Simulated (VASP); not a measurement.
# TiTe₂: electric field gradients, by functional and GGA

TiTe₂, P-3m1 (no. 164), 3 atoms in the cell.

| Functional | GGA | LASPH | Vzz of Ti (V/Å²) | Vzz of Te (V/Å²) |
|---|---|---|---|---|
| LDA | CA | .TRUE. | -25.29 | -36.18 |
| PBE | PE | .TRUE. | -24.22 | -38.08 |
| PBEsol | PS | .TRUE. | -24.11 | -35.96 |
| RPBE | RP | .TRUE. | -23.90 | -39.97 |
| r2SCAN | default | .TRUE. | -23.67 | -43.07 |
| SCAN | default | .TRUE. | -23.52 | -49.73 |
| TPSS | default | .TRUE. | -22.67 | -32.77 |
| PBE | PE | .FALSE. | -24.36 | -37.45 |

## Input of the first row

INCAR:
```
SYSTEM = TiTe2
ALGO = Normal
EDIFF = 1E-7
ENCUT = 450
GGA = CA
ISMEAR = 0
KPAR = 2
LASPH = .TRUE.
LCHARG = .FALSE.
LEFG = .TRUE.
LREAL = .FALSE.
LWAVE = .FALSE.
NELM = 120
PREC = Accurate
QUAD_EFG = 0 302
SIGMA = 0.02
```

KPOINTS:
```
k-points
0
Gamma
  7 7 4
```

POSCAR:
```
TiTe2
1.0
    3.7770000000      0.0000000000      0.0000000000
   -1.8885000000      3.2709779501      0.0000000000
    0.0000000000      0.0000000000      6.4980000000
Te Ti
2 1
Direct
    0.3333333333      0.6666666667      0.7372000000
    0.6666666667      0.3333333333      0.2628000000
    0.0000000000      0.0000000000      0.0000000000
```

Commands:
```
cat potpaw_LDA.64/Te/POTCAR potpaw_LDA.64/Ti_sv/POTCAR > POTCAR
mpirun -np 2 vasp_std > vasp.out
```

Changes of the last row against the first:
```
- GGA = CA
- LASPH = True
+ GGA = PE
+ LASPH = False
- cat potpaw_LDA.64/Te/POTCAR potpaw_LDA.64/Ti_sv/POTCAR > POTCAR
+ cat potpaw_PBE.64/Te/POTCAR potpaw_PBE.64/Ti_sv/POTCAR > POTCAR
```

VASP 6.6.1 took 16 s on 2 cores (Intel Xeon Platinum 8375C @ 2.90GHz (Ice Lake)), a shared host.
